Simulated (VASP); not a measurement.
# WS₂: forms and broadenings of the independent-particle spectrum

WS₂, R3m (no. 160), 3 atoms in the cell. PBE, independent-particle dielectric function; PAW potentials W_sv, S (PBE set).

## Input

INCAR.step1:
```
PREC = Accurate
ENCUT = 300
ISMEAR = 0
SIGMA = 0.02
EDIFF = 1E-8
LASPH = T
KPAR = 4
LWAVE = F
LCHARG = F
LEPSILON = T
```

INCAR.step2, as INCAR.step1 but for:
```
- LWAVE = F
- LEPSILON = T
+ LWAVE = T
+ NBANDS = 53
```

INCAR.step3:
```
PREC = Accurate
ENCUT = 300
ISMEAR = 0
SIGMA = 0.02
EDIFF = 1E-7
LASPH = T
KPAR = 4
LWAVE = F
LCHARG = F
LOPTICS = T
NBANDS = 53
NEDOS = 2000
CSHIFT = 0.1
ALGO = None
NELM = 1
ISTART = 1
```

INCAR.step4, as INCAR.step3 but for:
```
+ LNABLA = T
```

INCAR.step5, as INCAR.step4 but for:
```
- LNABLA = T
+ LPEAD = T
+ IPEAD = 2
```

INCAR.step6, as INCAR.step5 but for:
```
- IPEAD = 2
+ IPEAD = 3
```

INCAR.step7 changes the same tag again: IPEAD = 4.

INCAR.step8, as INCAR.step7 but for:
```
- CSHIFT = 0.1
- LPEAD = T
- IPEAD = 4
+ CSHIFT = 0.03
```

INCAR.step9, as INCAR.step8 but for:
```
- CSHIFT = 0.03
+ CSHIFT = 0.5
```

INCAR.step10 changes the same tag again: CSHIFT = 0.3.

INCAR.step11, as INCAR.step10 but for:
```
- ISMEAR = 0
- CSHIFT = 0.3
+ ISMEAR = -5
+ CSHIFT = 0.1
```

INCAR.step12, as INCAR.step11 but for:
```
- ISMEAR = -5
- SIGMA = 0.02
+ ISMEAR = 0
+ SIGMA = 0.2
```

INCAR.step13, as INCAR.step12 but for:
```
- SIGMA = 0.2
+ SIGMA = 0.02
+ OMEGAMAX = 12
```

INCAR.step14, as INCAR.step13 but for:
```
- OMEGAMAX = 12
+ OMEGAMAX = 60
```

KPOINTS:
```
k-points
0
Gamma
  8 8 8
```

POSCAR:
```
WS2
1.0
    1.5790000000      0.9116360751      6.1633333333
   -1.5790000000      0.9116360751      6.1633333333
    0.0000000000     -1.8232721501      6.1633333333
W S
1 2
Direct
    0.0000000000      0.0000000000      0.0000000000
    0.5810000000      0.5810000000      0.5810000000
    0.7503000000      0.7503000000      0.7503000000
```

Commands (each step's output is kept before the next begins):
```
cat potpaw_PBE.64/W_sv/POTCAR potpaw_PBE.64/S/POTCAR > POTCAR
cp INCAR.step1 INCAR
mpirun -np 4 vasp_std > vasp.out
rm WAVECAR CHG
cp INCAR.step2 INCAR
mpirun -np 4 vasp_std > vasp.out
cp INCAR.step3 INCAR
mpirun -np 4 vasp_std > vasp.out
cp INCAR.step4 INCAR
mpirun -np 4 vasp_std > vasp.out
cp INCAR.step5 INCAR
mpirun -np 4 vasp_std > vasp.out
cp INCAR.step6 INCAR
mpirun -np 4 vasp_std > vasp.out
cp INCAR.step7 INCAR
mpirun -np 4 vasp_std > vasp.out
cp INCAR.step8 INCAR
mpirun -np 4 vasp_std > vasp.out
cp INCAR.step9 INCAR
mpirun -np 4 vasp_std > vasp.out
cp INCAR.step10 INCAR
mpirun -np 4 vasp_std > vasp.out
cp INCAR.step11 INCAR
mpirun -np 4 vasp_std > vasp.out
cp INCAR.step12 INCAR
mpirun -np 4 vasp_std > vasp.out
cp INCAR.step13 INCAR
mpirun -np 4 vasp_std > vasp.out
cp INCAR.step14 INCAR
mpirun -np 4 vasp_std > vasp.out
```

## Result

- Direct gap on the mesh (eV): 2.31
- Gap on the mesh (eV): 1.18
- Bands: 53

One ground state, settings moved in the last step alone:

| Settings | ε at zero frequency | Mean energy of the absorption, weighted by Im ε (eV) | Time (s) |
|---|---|---|---|
| longitudinal form, CSHIFT 0.1 | 12.70 | 6.04 | 8 |
| transversal form (LNABLA) | 13.27 | 6.15 | 8 |
| finite differences (LPEAD), order 2 | 12.81 | 6.06 | 22 |
| finite differences (LPEAD), order 3 | 12.87 | 6.04 | 25 |
| finite differences (LPEAD), order 4 | 12.89 | 6.03 | 32 |
| CSHIFT 0.5 | 12.52 | 6.08 | 7 |
| CSHIFT 0.3 | 12.64 | 6.06 | 6 |
| tetrahedron method | 12.50 | 6.09 | 10 |
| SIGMA 0.2 | 12.72 | 6.04 | 8 |
| OMEGAMAX 12, which cuts the spectrum short | 12.06 | 6.00 | 7 |
| OMEGAMAX 60 | 12.70 | 6.04 | 6 |

The mean energy covers the spectrum up to 12 eV.

On the same mesh, density-functional perturbation theory with local fields gives ε = 11.24.

Limits: The 8×8×8 mesh is coarse for a spectrum: peaks stand apart that a denser mesh merges; spin-orbit coupling is left out, which can matter with atoms this heavy; ε and the spectrum are means over the tensor's diagonal, which can differ by direction here.

VASP 6.6.1 took 657 s on 4 cores (Intel Xeon Platinum 8259CL @ 2.50GHz (Skylake/Cascade Lake)), a shared host.
